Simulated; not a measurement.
SiS2 built on the CdI2 prototype (r2SCAN+rVV10 geometry), in the program:

```cif
data_structure
_symmetry_space_group_name_H-M 'P-3m1'
_symmetry_Int_Tables_number 164
_cell_length_a 3.2811
_cell_length_b 3.2811
_cell_length_c 5.8925
_cell_angle_alpha 90.000
_cell_angle_beta 90.000
_cell_angle_gamma 120.000
_cell_volume 54.94
loop_
_atom_site_label
_atom_site_type_symbol
_atom_site_symmetry_multiplicity
_atom_site_Wyckoff_symbol
_atom_site_fract_x
_atom_site_fract_y
_atom_site_fract_z
_atom_site_occupancy
Si1 Si 1 a 0.00000 0.00000 0.00000 1
S1 S 2 d 0.33333 0.66667 0.22289 1
```

G0W0@PBE with 206 empty bands, a screening cutoff of 140 eV and a 6×6×2 mesh (PAW, contour deformation) gives 2.418 eV over the mesh points, from a PBE gap of 1.400 eV; it sums over 214 bands with 209 plane waves in the screening and a wave cutoff of 420 eV. The G0W0 figures hold for the stated bands, cutoff and mesh and aren't extrapolated. No spin polarisation and no zero-point or thermal motion; the cell was built from a prototype and may be hypothetical.

(1) Estimate the gap with mesh 6×6×4, empty bands 89, screening cutoff 80 eV.

(2) Estimate the gap with starting point LDA.

(3) Another run gave a Kohn-Sham gap of 1.408 eV and a G0W0 gap of 2.433 eV, summing over 214 bands with 209 plane waves in the screening and a wave cutoff of 770 eV. What was changed?

(4) Another run gave a Kohn-Sham gap of 1.400 eV and a G0W0 gap of 2.472 eV, summing over 387 bands with 373 plane waves in the screening and a wave cutoff of 420 eV. What was changed?

## Answers

(1) 2.306 eV (-0.112 eV), from a Kohn-Sham gap of 1.394 eV.

(2) 2.338 eV (-0.080 eV), from a Kohn-Sham gap of 1.255 eV.

(3) Potentials of the kind norm-conserving. The wave cutoff gives it away.

(4) Empty bands 379, screening cutoff 210 eV. The counts of bands and plane waves show it.

Time and hardware: 5 timed runs behind this (inputs of 3 atoms) took 28 s to 2.7 min of wall time each (median 39 s), on 2 threads of Arm Neoverse V2. Launch command: `dft run input.yaml --threads 2 --pin off --max-ram 3686MiB --backend cpu --events-out ev --progress --plain --runs-dir out`. The hosts were shared, and the program was a development build.
